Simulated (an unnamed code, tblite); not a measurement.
## A script for CsI (GFN1-xTB)

These are simulated results from tblite 0.8.0, not measurements. The cell was built from a prototype and was relaxed with r2SCAN in plane waves (unnamed code). It may be hypothetical. It is a single sheet, repeated along a and b, with vacuum along c. All runs are without spin polarisation.

The sheet's in-plane cell has a = 6.399 Å, b = 6.399 Å (γ = 120.0°), and its outermost atoms lie 0.00 Å apart along the normal. Around Cs lie 3 I at 3.69 Å; around I lie 3 Cs at 3.69 Å.

tblite solves periodic systems at the zone centre alone, so the script builds a cluster of 2×2×1 conventional cells (8 atoms), which folds in a coarse mesh of k points.

Input script:

```python
import json
from ase import Atoms
from ase.build import make_supercell
from ase.units import Bohr, GPa, Hartree
from tblite.interface import Calculator

atoms = Atoms(['Cs', 'I'],
              cell=[[6.399357, 0.0, 0.0], [-3.199679, 5.542006, 0.0], [0.0, 0.0, 24.6]],
              scaled_positions=[[0.333333, 0.666667, 0.333247], [0.666667, 0.333333, 0.33342]],
              pbc=True)
cluster = make_supercell(atoms, [[2, 0, 0], [0, 2, 0], [0, 0, 1]])
calc = Calculator('GFN1-xTB', cluster.numbers, cluster.positions / Bohr, lattice=cluster.cell[:] / Bohr, periodic=cluster.pbc)
calc.set('temperature', 0.02 / Hartree)
calc.set('max-iter', 150)
res = calc.singlepoint()
levels = res.get('orbital-energies') * Hartree
nv = round(res.get('orbital-occupations').sum() / 2)
cells = len(cluster) // len(atoms)
out = {'energy_per_cell': res.get('energy') * Hartree / cells, 'homo': levels[nv - 1], 'lumo': levels[nv],
       'stress': (-res.get('virial') * Hartree / cluster.get_volume() / GPa).tolist(), 'charges': res.get('charges')[:len(atoms)].tolist(), 'electrons': 2 * nv / cells}
json.dump(out, open('results.json', 'w'))
for key, value in out.items():
    print(key, value)
```

Command: `python run.py`.

What it printed:

```
------------------------------------------------------------
  cycle        total energy    energy error   density error
------------------------------------------------------------
      1     -17.13164174329  -1.7129232E+01   5.5026449E-01
      2     -17.13859740749  -6.9556642E-03   3.1416342E-01
      3     -17.15636764040  -1.7770233E-02   2.6259884E-01
      4     -17.09696897455   5.9398666E-02   1.4476338E-01
      5     -17.12720246450  -3.0233490E-02   1.8591739E-01
      6     -17.12486367122   2.3387933E-03   1.8459689E-01
      7     -17.18594157764  -6.1077906E-02   6.4414055E-02
      8     -17.02211319025   1.6382839E-01   2.4552305E-01
      9     -17.18866479522  -1.6655160E-01   6.0478166E-02
     10     -17.07896515160   1.0969964E-01   1.9332444E-01
     11     -17.17917981826  -1.0021467E-01   8.5950018E-02
     12     -17.12893993014   5.0239888E-02   1.4872079E-01
     13     -17.15578224647  -2.6842316E-02   1.2324116E-01
     14     -17.17806003011  -2.2277784E-02   8.3146068E-02
     15     -17.17328760895   4.7724212E-03   9.1987429E-02
     16     -17.19001490889  -1.6727300E-02   5.6837854E-02
     17     -17.19111491734  -1.1000085E-03   5.2033263E-02
     18     -17.19664155731  -5.5266400E-03   3.1030948E-02
     19     -17.19831978021  -1.6782229E-03   1.9866096E-02
     20     -17.19929079901  -9.7101880E-04   8.9121108E-03
     21     -17.19944139703  -1.5059803E-04   5.3728694E-03
     22     -17.19951208118  -7.0684150E-05   2.4317356E-03
     23     -17.19952584156  -1.3760381E-05   1.1849524E-03
     24     -17.19952983849  -3.9969225E-06   3.2496261E-04
     25     -17.19953015199  -3.1350794E-07   5.4490957E-05
     26     -17.19953015970  -7.7053599E-09   2.3207637E-05
     27     -17.19953016122  -1.5197514E-09   7.0040269E-06
------------------------------------------------------------

energy_per_cell -117.00576366367176
homo -1.2158483334076402
lumo -1.1850172264944538
stress [[0.0764037533503599, -0.0010287312380698325, 7.351050918701148e-08], [-0.0010287312380698375, 0.07521587696061022, -4.2518027916256976e-08], [7.35105091870197e-08, -4.251802791626999e-08, 0.027430844400751008]]
charges [0.4391646354079621, -0.4389693867583348]
electrons 8.0
```

The cycle table is in hartree for the whole cluster, and the lines after it are in eV (the energy for one cell). The printed stress is in GPa and positive in compression, and the pressure is its mean diagonal, here averaged over the vacuum too.

GFN1-xTB gives a gap of 0.03 eV. On the same cell, plane-wave PBE (unnamed code, 6×6×1 k points and the special points) gives a gap of 3.88 eV and r2SCAN a gap of 4.65 eV; on shared hosts these took about 16 and 46 core-seconds on the 2-atom cell. Spin-orbit coupling, left out in all these runs, can cut or reorder the gap by tenths of an eV, up to about 1 eV with Pb or Bi. This method closes a gap that PBE finds, a failure in kind.

xTB was fitted mostly to molecules, and a small cluster samples few k points, so gaps, pressures and kinks along a curve can be far from a solid's.

No spin-orbit coupling is included; it can move band edges with weight on the heavy atoms by tenths of an eV.
